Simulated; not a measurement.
# TaSe2 (P-3m1): conversion between chain and input file

The task is a conversion between chain and input file, for TaSe2 (P-3m1).

Program: the Python package of the program. These are calculated values, not measurements.

### Step 1. Starting point

It takes space group P-3m1 (No. 164, trigonal). Conventional cell: a = 3.510 Å, b = 3.510 Å, c = 6.600 Å, α = 90.00°, β = 90.00°, γ = 120.00°. Ta (site symmetry -3m) has 6 Se at 2.60 Å as nearest neighbours. Around Se (site symmetry 3m) lie 3 Ta at 2.60 Å.

input.yaml, read by the script:

```yaml
crystal:
  lattice:
    - [3.509848, 0.0, 0.0]
    - [-1.754924, 3.039617, 0.0]
    - [0.0, 0.0, 6.599599]
  atoms:
    - { symbol: Ta, position: [0.0, 0.0, 0.0] }
    - { symbol: Se, position: [0.666667, 0.333333, 0.753393] }
    - { symbol: Se, position: [0.333333, 0.666667, 0.246607] }
kpoints:
  mp_grid: { kspacing: 0.3 }
hamiltonian:
  xc: lda
scf:
  occupations: { method: fermi_dirac, width: 0.15 }
basis:
  ecutwfc: "510 eV"
output:
  stress: true
  eigenvalues: true
md:
  timestep: 1.0
  n_steps: 500
  ensemble: nvt_langevin
  temperature: 300.0
```

### Step 2. Script

tase2_convert.py reads:

```python
import logging
import sys

import dft as az

logging.basicConfig(stream=sys.stdout, format='%(levelname)s %(message)s')
logger = logging.getLogger('tase2')
logger.setLevel(logging.INFO)

model = az.Calculation.from_yaml('input.yaml')
print(model.to_python())
```

### Step 3. Launch

Started as:

```console
> python tase2_convert.py
```

Standard output:

```text
(
    az.Lattice.of(((3.509848, 0.0, 0.0), (-1.754924, 3.039617, 0.0), (0.0, 0.0, 6.599599)))
    .atom("Ta", (0.0, 0.0, 0.0))
    .atom("Se", (0.666667, 0.333333, 0.753393))
    .atom("Se", (0.333333, 0.666667, 0.246607))
    .calculation()
    .basis(cutoff=510.0)
    .kpoints(spacing=0.3)
    .functional("lda")
    .occupations(method="fermi_dirac", width=0.15)
    .md(timestep=1.0, steps=500, ensemble="nvt_langevin", temperature=300.0)
    .stress()
    .band_table(publish=True)
)
```

Run time: 0.3 s. Hardware: 1 thread of Arm Neoverse V2, shared host.

### Step 4. Results

| quantity | value |
| --- | --- |
| runs of the engine | 0 |

**Reading.** No electrons are solved here; the output follows from the input alone. The input is only written out: it wasn't run, and its settings aren't tested.
